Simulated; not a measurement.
**Be started at a second open point in zincblende AlP, 65 atoms, charge +2**

All numbers come from an electronic-structure code (PAW, plane waves, no spin–orbit coupling) at the single k point (¼, ¼, ¼) without its symmetry partners. The atoms were relaxed with PBEsol in a fixed cell; other functionals are single points on those atoms unless said otherwise. The valence top and gap of the host come from its small cell on a dense mesh, with the band extrema sought between the mesh points, lined up by the mean potential, PBEsol gap 1.45 eV, HSE06 gap 2.28 eV, r²SCAN gap 1.92 eV. The charge correction uses an assumed dielectric constant of 9.8.

Cell: a = 10.940 Å, b = 10.940 Å, c = 10.940 Å, α = 90.00°, β = 90.00°, γ = 90.00°.

Nearest atoms after relaxation, from the placed atom (for vacancies from the middle of the vacant sites): P at 2.28 Å, P at 2.28 Å, P at 2.29 Å, P at 2.31 Å, Al at 2.82 Å, Al at 2.83 Å, Al at 2.83 Å, Al at 2.84 Å.

Chemical potentials μ are those of reference phases of the elements at zero temperature by the same functional (the usual solids, diamond for C, grey Sn, and the molecules H2, N2, O2, F2, Cl2, Br2 and S8).

```csv
functional,E(defect) − E(host) − Σ nμ + q·E_VBM (eV),monopole (eV),alignment (eV),formation energy at E_F = VBM (eV),moment (μB),"wall time, shared host"
PBEsol,-0.85,0.76,-0.01,-0.10,0 (no spin),30 s on 7 threads of Neoverse-V2 (relaxation)
HSE06,-1.55,0.76,0.01,-0.78,0 (no spin),2.9 min on 7 threads of Neoverse-V2
r²SCAN,-0.98,0.76,0.01,-0.21,0 (no spin),42 s on 7 threads of Neoverse-V2
```

**Question.** How does the monopole term follow by hand for this cubic cell?

**Answer.** q²·α·e²/(4πε₀)/(2εL) with the Madelung constant α = 2.837 and e²/4πε₀ = 14.40 eV·Å: 4 × 2.837 × 14.40 / (2 × 9.8 × 10.940) = 0.76 eV.

HSE06 one-electron levels near the gap (the ten most localised at most), from the host's valence top, not corrected for the charge's images:

```csv
level (eV),spin,filling,atoms sharing it,element of the atom with most weight
-0.12,both,2.00,49.9,spread
-0.12,both,2.00,49.9,spread
```

r²SCAN one-electron levels near the gap (the ten most localised at most), from the host's valence top, not corrected for the charge's images:

```
level (eV)  spin  filling  atoms sharing it  element of the atom with most weight
     -0.10  both     2.00              49.4                                spread
     -0.10  both     2.00              49.4                                spread
      2.21  both     0.00              33.4                                spread
```

All elements are taken at their own reference at once; growth conditions shift these energies, within the limits that competing phases set.

One k point and a cell of this size can leave errors of several tenths of an eV in such numbers.
